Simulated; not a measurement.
Quadrupolar parameters in K₂CaC₂O₆

The cell is a Materials Project structure (computed, not necessarily an observed phase), ions relaxed with PBE at fixed cell.

```
K Ca C O
1.0
     2.69554    1.55627    5.96890
    -2.69554    1.55627    5.96890
     0.00000   -3.11254    5.96890
K Ca C O
2 1 2 6
Direct
  0.78992 0.78992 0.78992
  0.21008 0.21008 0.21008
  0.00000 0.00000 0.00000
  0.41235 0.41235 0.41235
  0.58765 0.58765 0.58765
  0.72577 0.30977 0.72577
  0.30977 0.72577 0.72577
  0.72577 0.72577 0.30977
  0.27423 0.27423 0.69023
  0.69023 0.27423 0.27423
  0.27423 0.69023 0.27423
```

Sites (sets of like atoms) are named by element and the number of their first atom in this list.

The numbers come from a DFT calculation (r2SCAN, plane waves and PAW, scalar-relativistic, 500 eV cutoff, Γ-centred 5×5×5 k-points, Fermi–Dirac smearing 0.02 eV).

Conventions: |V_zz| ≥ |V_yy| ≥ |V_xx|, η = (V_xx − V_yy)/V_zz, C_Q = eQV_zz/h. Directions are in the Cartesian axes of the cell vectors above, for the atom listed; none is given where the gradient is under 0.02 or η is above 0.95.

| site | first atom | first shell | V_zz (10²¹ V/m²) | η | direction of V_zz (x, y, z) |
| --- | --- | --- | --- | --- | --- |
| K | 1 | 9 O at 2.82–2.96 Å | 2.43 | 0.00 | 0.00 0.00 1.00 |
| Ca | 3 | 6 O at 2.31 Å | 0.089 | 0.00 | 0.00 0.00 1.00 |
| C | 4 | 3 O at 1.29 Å | 3.08 | 0.00 | 0.00 0.00 1.00 |
| O | 6 | 1 C at 1.29 Å; also 1 Ca at 2.31 Å, 3 K at 2.82–2.96 Å | 12.48 | 0.97 | – |

An axis of threefold or higher order runs through K, Ca and C, so V_zz lies along it and η is zero.

The largest force is 0.5 eV/Å, so the atoms aren't at the calculated equilibrium and relaxing them would move these values. Where η is near 1 the sign of V_zz means little.

The run behind this (11 atoms in its input) took 29 s on one thread of Arm Neoverse V1. Command: `dft run input.yaml --threads 1 --pin off --max-ram 2560MiB --backend cpu --events-out ev --progress --plain --runs-dir out`. The host was shared, and the program was a development build.
